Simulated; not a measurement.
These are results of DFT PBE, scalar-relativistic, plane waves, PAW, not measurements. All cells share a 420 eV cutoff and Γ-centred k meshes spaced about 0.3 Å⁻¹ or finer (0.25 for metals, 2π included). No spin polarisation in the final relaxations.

All energies are static (0 K, no zero-point motion). All come from trial cells, and lower structures may exist.

Question: Which of these relaxed structures of Si2As is the lowest in energy?
A.

```
Si As
1.0
     1.88212    1.08664   11.91976
    -1.88212    1.08664   11.91976
     0.00000   -2.17329   11.91976
Si As
4 2
Direct
  0.34491 0.34491 0.34491
  0.65509 0.65509 0.65509
  0.41068 0.41068 0.41068
  0.58932 0.58932 0.58932
  0.89257 0.89257 0.89257
  0.10743 0.10743 0.10743
```

B.

```
Si As
1.0
     3.80807    0.00000    0.00000
     0.00000   14.30171    0.00000
     0.00000    0.00000    5.37207
Si As
8 4
Direct
  0.50000 0.20565 0.62034
  0.00000 0.20565 0.87966
  0.00000 0.93174 0.87707
  0.00000 0.06826 0.12293
  0.50000 0.06826 0.37707
  0.50000 0.93174 0.62293
  0.00000 0.79435 0.12034
  0.50000 0.79435 0.37966
  0.50000 0.35385 0.40490
  0.00000 0.35385 0.09510
  0.00000 0.64615 0.90490
  0.50000 0.64615 0.59510
```

Answer: A. It has space group R-3m (No. 166); the next, B, with space group Pmna (No. 53), lies 66 meV/atom higher. Counting As atoms around Si (those within 1.25 times the shortest such distance or 1.15 times the sum of covalent radii, 1.27 where that leaves under three; a plus sign parts nearer from farther groups; the shortest distance is added where it exceeds 1.18 times the sum of covalent radii; a slash parts the counts of unlike sites), the lowest has Si 3/3+3 from 4.1 Å and the next has Si 1/1+2 from 4.1 Å. The lowest holds Si–Si nets (shortest 2.33 Å); the next holds Si–Si nets (shortest 2.34 Å) and As–As chains (shortest 2.53 Å).

Weakly bound directions are ill-defined at this level, which has no dispersion term (R-3m, Pmna), and this can change margins and order among such cells. With atoms moved at random, R-3m came back. Without a clear test, and held by symmetry: Pmna. Some structure types and database cells were kept out of the candidates from the start, so a known form may be missing.

Timing: 4 of the runs behind this (PBE cell relaxation; inputs of 6 to 12 atoms) needed 42 s to 14 min of wall time each, on one thread of Intel Xeon Platinum 8375C (Ice Lake). Launch command: `dft run input.yaml --threads 1 --pin off --max-ram 2560MiB --backend cpu --events-out ev --progress --plain --runs-dir out`. The hosts were shared, so the times are rough. The program was a development build.
